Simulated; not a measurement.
# MgZn₃O₄: relaxed-ion elastic tensor

Method: DFT PBE, scalar-relativistic, plane waves, PAW. Settings: 420 eV plane-wave cutoff, Γ-centred 6×6×6 mesh, fixed occupations. No spin polarisation.

Equilibrium structure at this level:
```xyz
8
Lattice="4.6135 0.0000 0.0000 0.0000 4.6135 0.0000 0.0000 0.0000 4.6135" Properties=species:S:1:pos:R:3 pbc="T T T"
Mg    0.0000    0.0000    0.0000
Zn    2.3068    0.0000    2.3068
Zn    2.3068    2.3068    0.0000
Zn    0.0000    2.3068    2.3068
O     1.1457    3.4678    3.4678
O     1.1457    1.1457    1.1457
O     3.4678    3.4678    1.1457
O     3.4678    1.1457    3.4678
```

The structure comes from a generated guess, relaxed at this level; another structure or a mixture of phases may lie lower.

Task: Give the relaxed-ion elastic constants (GPa, Voigt order xx yy zz yz xz xy, on the Cartesian axes of the cell above).

Result:
C11 = 152.8, C12 = 111.3, C13 = 111.3, C22 = 152.8, C23 = 111.3, C33 = 152.8, C44 = 67.5, C55 = 67.5, C66 = 67.5 GPa; the others vanish.

Task: Is the crystal stable against homogeneous strain?

Result: Yes: the least eigenvalue of the tensor is 41.5 GPa.

Task: And the moduli of a polycrystal (Hill averages)?

Result: B = 125 GPa, G = 42 GPa, E = 114 GPa, ν = 0.35.

Run time: the PBE elastic-constant run behind this (8 atoms in its input) took 4.2 min of wall time on one thread of Intel Xeon 6975P-C (Granite Rapids), with a peak memory of 0.7 GiB. Launch command: `dft run input.yaml --threads 1 --pin off --max-ram 2560MiB --backend cpu --events-out ev --progress --plain --runs-dir out`. The host was shared, so the time is rough. The program was a development build.
